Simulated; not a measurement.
ScPd3: the change of energy above given cell and pressure with volume ratio

Plane-wave density functional theory, PAW datasets, Gaussian smearing 0.05 eV: equation of state, the given cell scaled in volume with shape and atoms relaxed at each volume. The results are calculated, by an electronic-structure code.

The cell before it is scaled or strained (space group Pm-3m, No. 221):
```
CELL_PARAMETERS angstrom
4.00650 0.00000 0.00000
0.00000 4.00650 0.00000
0.00000 0.00000 4.00650
ATOMIC_POSITIONS crystal
Sc 0.00000 0.00000 0.00000
Pd 0.00000 0.50000 0.50000
Pd 0.50000 0.50000 0.00000
Pd 0.50000 0.00000 0.50000
```

Settings of every row: paw set soft_2; functional PBE; spin treatment none; moment partition spheres; spin axis none; wave cutoff 420 eV; k mesh 8x8x8; symmetry use detected.

Atom hubbard u: 0 on all atoms.

| row | volume ratio | V (Å³/atom) | energy above given cell (meV per atom) | pressure (GPa) |
| --- | --- | --- | --- | --- |
| 1 | 0.945 | 15.194 | 24.61 | 9.45 |
| 2 | 0.96 | 15.435 | ? | ? |
| 3 | 0.98 | 15.757 | 3 | 3.073 |
| 4 | 1 | 16.078 | 0 | -0.02 |
| 5 | 1.02 | 16.4 | 2.87 | -2.766 |
| 6 | 1.04 | 16.721 | 10.95 | -5.198 |
| 7 | 1.07 | 17.204 | 31.52 | -8.33 |
| 8 | 1.1 | 17.686 | 60.67 | -10.922 |

Question: what energy above given cell and pressure should row 2 give?

Worked fit of energy above given cell. Take u = (V_r/V)^(2/3) − 1 with V_r = 16.4 Å³ an atom, which is twice the finite (Eulerian) strain; such expansions in the strain, on which the Birch-Murnaghan equation of state is built, carry the rest volume and the bulk modulus. The shown rows have u = 0.05224, 0.02702, 0.01331, 0, -0.01284, -0.0314, -0.04908. Least squares give energy above given cell = 2.889 − 426.79 × u + 15698.7 × u² + 8266 × u³ meV per atom; a parabola predicts inner rows, each left out in turn, worse (root mean square 0.3 against 0.024 meV per atom). The rows lie off it by 0.00, 0.02, -0.01, -0.02, 0.01, 0.01, 0.00. Its lowest point lies at u = 0.0135, or V = 16.07 Å³ an atom, and the curvature there gives the bulk modulus with shape and atoms relaxed, B = (4/9)(1 + u)² E″(u)/V = 146 GPa. The withheld row has u = 0.04126, so the fit gives 2.889 − 426.79 × (0.04126) + 15698.7 × (0.04126)² + 8266 × (0.04126)³ = 12.59 meV per atom.

The calculation gave 12.6 meV per atom. The fit lies 0.01 meV per atom (0.016 % of the column's range) below it, one unit of the last digit.

Worked fit of pressure. Take u = (V_r/V)^(2/3) − 1 with V_r = 16.4 Å³ an atom, which is twice the finite (Eulerian) strain; such expansions in the strain, on which the Birch-Murnaghan equation of state is built, carry the rest volume and the bulk modulus. The shown rows have u = 0.05224, 0.02702, 0.01331, 0, -0.01284, -0.0314, -0.04908. Least squares give pressure = −2.7673 + 197.663 × u + 666.99 × u² + 502.3 × u³ GPa; a parabola predicts inner rows, each left out in turn, worse (root mean square 0.018 against 0.0039 GPa). The rows lie off it by 0.000, 0.003, -0.003, 0.001, -0.002, 0.002, -0.001. The pressure vanishes at u = 0.0134, or V = 16.08 Å³ an atom, and there the bulk modulus with shape and atoms relaxed is B = −V dP/dV = (2/3)(1 + u) dP/du = 146 GPa. The withheld row has u = 0.04126, so the fit gives −2.7673 + 197.663 × (0.04126) + 666.99 × (0.04126)² + 502.3 × (0.04126)³ = 6.559 GPa.

The calculation gave 6.555 GPa. The fit lies 0.004 GPa (0.02 % of the column's range) above it; its largest miss of a shown row is 0.003 GPa.

Time and hardware: 8 of the runs behind this (PBE single point; inputs of 4 atoms) took 2 to 18 s of wall time each (median 2.1 s), on 2 threads of Arm Neoverse V1. Launch command: `dft run input.yaml --threads 2 --pin off --max-ram 2662MiB --backend cpu --events-out ev --progress --plain --runs-dir out`. The hosts were shared with other jobs. The program was a development build.
